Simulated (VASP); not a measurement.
## Results of a VASP single-point calculation on BeTe (strained zincblende)

POSCAR

```
Be Te
 1.0000000000000000
     0.0754299633000000    2.9040535855999998    2.9040535855999998
     2.9040535855999998    0.0754299633000000    2.9040535855999998
     2.9040535855999998    2.9040535855999998    0.0754299633000000
 Be  Te
   1   1
Cartesian
  0.0058777175483593  0.0058777175483593  0.0058777175483593
  1.4650065660766405  1.4650065660766405  1.4650065660766405
```

* gap between bands v and c: 1.97 eV
* least direct gap: 3.00 eV

Band v is the last that the valence electrons fill when counted band by band, and c is the next. Levels in eV from the top of v:

```csv
point,v−1,v,c,c+1
Γ,0.00,0.00,3.00,3.68
X,-2.66,-2.40,1.98,2.69
K,-3.65,-2.26,2.55,5.40
L,-1.23,-1.15,2.75,4.38
W,-3.50,-3.04,5.05,5.22
```

Q: Which of these levels of theory gave these results?
A. PBE with spin–orbit coupling
B. r²SCAN
C. PBEsol
D. LDA
E. PBE0
F. PBE
G. HSE06

A: F.

The INCAR was:

```
LCHARG = .FALSE.
EDIFF = 1E-7
SIGMA = 0.02
PREC = Accurate
NBANDS = 11
ENCUT = 520
NSW = 0
IBRION = -1
LASPH = .TRUE.
LREAL = .FALSE.
GGA = PE
ISIF = 2
ISMEAR = -1
NELM = 120
LWAVE = .FALSE.
```

Cost: the PBE single point behind this (2 atoms in its input) took 26 s on one MPI rank of Intel Xeon Platinum 8488C. Command: `mpirun -np 1 vasp_std`. The host was shared with other jobs, which can slow a run.
